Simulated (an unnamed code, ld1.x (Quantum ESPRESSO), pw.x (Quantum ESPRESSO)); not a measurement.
**Equation-of-state test of one TM potential (Al)**

* Element: aluminium (Al)
* Generator: ld1.x (Quantum ESPRESSO) 7.5
* Type: norm-conserving Troullier–Martins (Kleinman–Bylander form)
* Functional: PBE
* Relativity: scalar-relativistic
* Frozen core: [Ne]
* Valence charge: 3
* Reference configuration: 3s2 3p1
* Partial waves: 3s (bound): rc 1.95 bohr; 3p (bound): rc 1.85 bohr; 3d channel at -0.2 Ry: rc 2.10 bohr
* Local potential: the d channel
* Core correction: none

Crystal test: bcc Al in pw.x 7.5, no spin, 14³ k-points, Fermi–Dirac smearing 0.01 Ry, cutoffs 40/160 Ry. The lattice is a test structure that the element need not adopt, and mesh and smearing are coarse.

pw.x input:

```
&control
  calculation='scf', prefix='x', pseudo_dir='./', outdir='./tmp', tstress=.true., disk_io='none'
/
&system
  ibrav=0, nat=1, ntyp=1, ecutwfc=40, ecutrho=160, nbnd=8,
  occupations='smearing', smearing='fd', degauss=0.01
/
&electrons
  conv_thr=1e-09, mixing_beta=0.4, electron_maxstep=70
/
ATOMIC_SPECIES
Al 1.0 Al.UPF
CELL_PARAMETERS angstrom
  -1.61805716 1.61805716 1.61805716
  1.61805716 -1.61805716 1.61805716
  1.61805716 1.61805716 -1.61805716
ATOMIC_POSITIONS crystal
Al 0.0000 0.0000 0.0000
K_POINTS automatic
14 14 14 0 0 0
```

```bash
pw.x < Al.scf.in > Al.scf.out
```

How does the run end?

It converges; the pressure is 0.41 GPa against 0.07 GPa from all-electron LAPW.  The log shows:

```
     using ibrav=0 with symmetry is DISCOURAGED, use correct ibrav instead
     lattice parameter (alat)  =       5.2961  a.u.
     unit-cell volume          =     114.3505 (a.u.)^3
     number of electrons       =         3.00
     number of Kohn-Sham states=            8
     kinetic-energy cutoff     =      40.0000  Ry
     charge density cutoff     =     160.0000  Ry
     scf convergence threshold =      1.0E-09
     Exchange-correlation= PBE
     number of k points=   104  Fermi-Dirac smearing, width (Ry)=  0.0100
     iteration #  1     ecut=    40.00 Ry     beta= 0.40
     total energy              =      -4.14307050 Ry
     estimated scf accuracy    <       0.00528388 Ry
     iteration #  2     ecut=    40.00 Ry     beta= 0.40
     total energy              =      -4.14296649 Ry
     estimated scf accuracy    <       0.00178085 Ry
     iteration #  3     ecut=    40.00 Ry     beta= 0.40
     total energy              =      -4.14301094 Ry
     estimated scf accuracy    <       0.00000215 Ry
     iteration #  4     ecut=    40.00 Ry     beta= 0.40
     total energy              =      -4.14301324 Ry
     estimated scf accuracy    <       0.00000064 Ry
     iteration #  5     ecut=    40.00 Ry     beta= 0.40
     total energy              =      -4.14301333 Ry
     estimated scf accuracy    <       0.00000001 Ry
     iteration #  6     ecut=    40.00 Ry     beta= 0.40
     the Fermi energy is     7.6784 ev
!    total energy              =      -4.14301335 Ry
     estimated scf accuracy    <          2.5E-10 Ry
     smearing contrib. (-TS)   =      -0.00173539 Ry
     The total energy is F=E-TS. E is the sum of the following terms:
     one-electron contribution =       2.79993979 Ry
     hartree contribution      =       0.00466756 Ry
     xc contribution           =      -1.59001926 Ry
     ewald contribution        =      -5.35586606 Ry
     convergence has been achieved in   6 iterations
          total   stress  (Ry/bohr**3)                   (kbar)     P=        4.07
     Message from routine punch:
     Nothing written, as per user request (disk_io='none')
```

Cost: one of the runs behind this took 1.1 s of wall time on one thread of Arm Neoverse V1. The host was shared with other jobs, which can slow a run.
